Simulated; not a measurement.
This HfTi₂O₆ structure is the end of a relaxation. The cell was found from a structure generator's guess, not taken from experiment.

Computed with DFT PBE, scalar-relativistic, plane waves, PAW. Cutoff 420 eV, Γ-centred mesh, Gaussian smearing, no spin polarisation.

```
Hf Ti O
1.0
    -1.74209    1.74209    7.39311
     1.74209   -1.74209    7.39311
     1.74209    1.74209   -7.39311
Hf Ti O
1 2 6
Direct
  0.50000 0.50000 0.00000
  0.83118 0.83118 0.00000
  0.16882 0.16882 0.00000
  0.91275 0.41275 0.50000
  0.58725 0.08725 0.50000
  0.25000 0.75000 0.50000
  0.08725 0.58725 0.50000
  0.75000 0.25000 0.50000
  0.41275 0.91275 0.50000
```

The zero of energy is the elements' standard structures at the same level (O₂ as a molecule); no fitted shifts are applied.

Problem. Find its symmetry and describe it.

Solution. I4/mmm (No. 139), with Hf and Ti ordered on fluorite sites. Conventional cell: a = 3.484 Å, c = 14.786 Å. Hf has 8 O at 2.17 Å, 4 Hf at 3.48 Å and 8 Ti at 3.51 Å; Ti has 8 O at 2.12 Å, 8 Ti at 3.44–3.48 Å and 4 Hf at 3.51 Å; O on a site of symmetry 2mm is surrounded by 2 Ti at 2.12 Å, 2 Hf at 2.17 Å and 6 O at 2.41–2.58 Å; O on a site of symmetry -4m2 is surrounded by 4 Ti at 2.12 Å and 6 O at 2.41–2.46 Å.

Problem. How far does it lie from the elements in energy?

Solution. −2.921 eV/atom.

Problem. Is it a metal?

Solution. No, the gap on the 12×12×12 mesh is 1.25 eV.

The last run used a 12×12×12 mesh for its 9-atom cell and Gaussian smearing of 0.02 eV. These runs have no spin–orbit coupling, which can matter for Hf. Kohn–Sham gaps at this level usually fall short of measured ones. Symmetry constrained the relaxation, so the result can be a saddle point. Another cell of HfTi2O6 relaxed alike, in P-3m1, lies 16 meV/atom lower, so this cell isn't the stable form at this level.

Wall times with 9 atoms in the input, where recorded: PBE single point, 85 s; PBE cell relaxation (3 runs), 1.9 to 7.6 min each. They ran on one thread of Intel Xeon at 2.5 GHz (Skylake/Cascade Lake). Launch command: `dft run input.yaml --threads 1 --pin off --max-ram 2560MiB --backend cpu --events-out ev --progress --plain --runs-dir out`. Each time covers all that its run computed. The hosts were shared with other jobs. The program was a development build.
